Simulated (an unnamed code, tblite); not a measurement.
# ZnCdTe$_{2}$ with GFN1-xTB from a Python script

These are simulated results from tblite 0.8.0, not measurements. The cell was built from a prototype and was relaxed with r2SCAN in plane waves (unnamed code). It may be hypothetical. All runs are without spin polarisation.

The symmetry is P3m1 (No. 156, trigonal); a = 4.461 Å, c = 7.392 Å in the conventional setting, 31.86 Å³ an atom. Zn has 4 Te at 2.65–2.70 Å; Cd has 4 Te at 2.80–2.83 Å; Te has 1 Zn at 2.65 Å and 3 Cd at 2.80 Å; Te has 3 Zn at 2.70 Å and 1 Cd at 2.83 Å.

tblite solves periodic systems at the zone centre alone, so the script builds a cluster of 3×3×2 conventional cells (72 atoms), which folds in a coarse mesh of k points.

The script, run.py:

```python
import json
from ase import Atoms
from ase.build import make_supercell
from ase.units import Bohr, GPa, Hartree
from tblite.interface import Calculator

atoms = Atoms(['Zn', 'Cd', 'Te', 'Te'],
              cell=[[4.461484, -0.0, -0.0], [-2.230742, 3.863759, -0.0], [-0.0, -0.0, 7.392071]],
              scaled_positions=[[0.333333, 0.666667, -0.001118], [0.666667, 0.333333, 0.50556], [0.333333, 0.666667, 0.357548], [0.666667, 0.333333, 0.88801]],
              pbc=True)
cluster = make_supercell(atoms, [[3, 0, 0], [0, 3, 0], [0, 0, 2]])
calc = Calculator('GFN1-xTB', cluster.numbers, cluster.positions / Bohr, lattice=cluster.cell[:] / Bohr, periodic=cluster.pbc)
calc.set('temperature', 0.02 / Hartree)
calc.set('max-iter', 150)
res = calc.singlepoint()
levels = res.get('orbital-energies') * Hartree
nv = round(res.get('orbital-occupations').sum() / 2)
cells = len(cluster) // len(atoms)
out = {'energy_per_cell': res.get('energy') * Hartree / cells, 'homo': levels[nv - 1], 'lumo': levels[nv],
       'stress': (-res.get('virial') * Hartree / cluster.get_volume() / GPa).tolist(), 'charges': res.get('charges')[:len(atoms)].tolist(), 'electrons': 2 * nv / cells}
json.dump(out, open('results.json', 'w'))
for key, value in out.items():
    print(key, value)
```

Command: `python run.py`.

The log:

```
------------------------------------------------------------
  cycle        total energy    energy error   density error
------------------------------------------------------------
      1     -169.5906258322  -1.6929141E+02   5.5303209E-01
      2     -169.8369089937  -2.4628316E-01   2.9234751E-01
      3     -169.6580182508   1.7889074E-01   2.3916024E-01
      4     -170.3082255353  -6.5020728E-01   1.7182739E-02
      5     -170.3121741297  -3.9485944E-03   2.6618976E-03
      6     -170.3121769407  -2.8110333E-06   1.1673503E-03
      7     -170.3121856689  -8.7282066E-06   3.8908910E-04
      8     -170.3121884932  -2.8242864E-06   7.8397221E-05
      9     -170.3121885881  -9.4886161E-08   2.7265386E-05
     10     -170.3121885967  -8.5804857E-09   7.2193154E-07
------------------------------------------------------------

energy_per_cell -257.4683726977353
homo -9.164734409987073
lumo -8.830587604057213
stress [[2.2453304275921733, 6.341257691937994e-05, -9.424861241551255e-06], [6.34125769195783e-05, 2.245395043543196, 5.013419985045358e-06], [-9.424861241545233e-06, 5.013419985036831e-06, 2.3845881553168957]]
charges [0.15902213622291272, 0.08837200471515749, -0.12503294279299154, -0.12236271602442028]
electrons 16.0
```

The cycle table is in hartree for the whole cluster, and the lines after it are in eV (the energy for one cell). The printed stress is in GPa and positive in compression, and the pressure is its mean diagonal.

GFN1-xTB gives a gap of 0.33 eV. On the same cell, plane-wave PBE (unnamed code, 6×6×4 k points and the special points) gives a gap of 0.72 eV and r2SCAN a gap of 1.23 eV; on shared hosts these took about 12 and 23 core-seconds on the 4-atom cell. Spin-orbit coupling, left out in all these runs, can cut or reorder the gap by tenths of an eV, up to about 1 eV with Pb or Bi. xTB was fitted to molecules, so gaps, charges and pressures of solids can be far off, and the gap also depends on the size of the cluster.

The same script was run on cells scaled at fixed shape and fractional coordinates:

```
volume (Å³/atom)  energy (meV/atom)  pressure (GPa, positive in compression)  gap (eV)
           28.03              154.5                                    11.79      1.39
           29.94               49.3                                     6.20      0.79
           31.86                0.0                                     2.29      0.33
           33.77              -10.7                                    -0.23      0.05
           35.68                2.5                                    -2.00      0.00
```

A Birch-Murnaghan fit puts the minimum at 33.55 Å³/atom, 5.3 % above the given cell, with a bulk modulus of 37.6 GPa at fixed shape.

xTB was fitted mostly to molecules, and a small cluster samples few k points, so gaps, pressures and kinks along a curve can be far from a solid's.

No spin-orbit coupling is included; it can move band edges with weight on the heavy atoms by tenths of an eV.
